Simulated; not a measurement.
## TiAl2N3: rattling a relaxed structure

It was reached by relaxing an invented guess, and it needn't be the stable form of this composition.

Method: DFT PBE, scalar-relativistic, plane waves, PAW. Cutoff 420 eV; k points 16×16×16 on the computed 6-atom cell (Γ-centred); Gaussian smearing, width 0.10 eV; no spin polarisation.

The cell below (6 atoms, space group I-4m2 (No. 119)) is relaxed within its symmetry.

```yaml
crystal:
  lattice:
    - [-1.58525, 1.58525, 6.71407]
    - [1.58525, -1.58525, 6.71407]
    - [1.58525, 1.58525, -6.71407]
  atoms:
    - { symbol: Ti, position: [0.50000, 0.50000, 0.00000] }
    - { symbol: Al, position: [0.83122, 0.83122, 0.00000] }
    - { symbol: Al, position: [0.16878, 0.16878, 0.00000] }
    - { symbol: N, position: [0.41205, 0.91205, 0.50000] }
    - { symbol: N, position: [0.08795, 0.58795, 0.50000] }
    - { symbol: N, position: [0.75000, 0.25000, 0.50000] }
```

For the test a repeat of it with 12 atoms (edges 3.17, 6.34, 7.08 Å) was strained at random (σ = 1.5 % a component), the atoms were moved at random (σ = 0.10 Å), and all was relaxed again on a coarse 8×4×8 mesh (in the run’s order of axes) with 0.20 eV smearing, with no symmetry imposed.

Q: Does it come back?

A: It returns, within 1 meV/atom of the unmoved cell on that mesh and with the same symmetry when read at 0.1 Å. So it is stable against the distortions that fit this cell and that this random move excites. Modes that don't fit the cell aren't tested.

Wall times, where recorded: PBE single point (12 atoms), 9.9 s; PBE cell relaxation (2 runs, 6 to 12 atoms), 61 to 97 s each. They ran on 4 threads of Intel Xeon Platinum 8259CL (Skylake/Cascade Lake). Launch command: `dft run input.yaml --threads 4 --pin off --max-ram 8192MiB --backend cpu --events-out ev --progress --plain --runs-dir out`. This isn't a like-for-like benchmark. The hosts were shared with other jobs. The program was a development build.
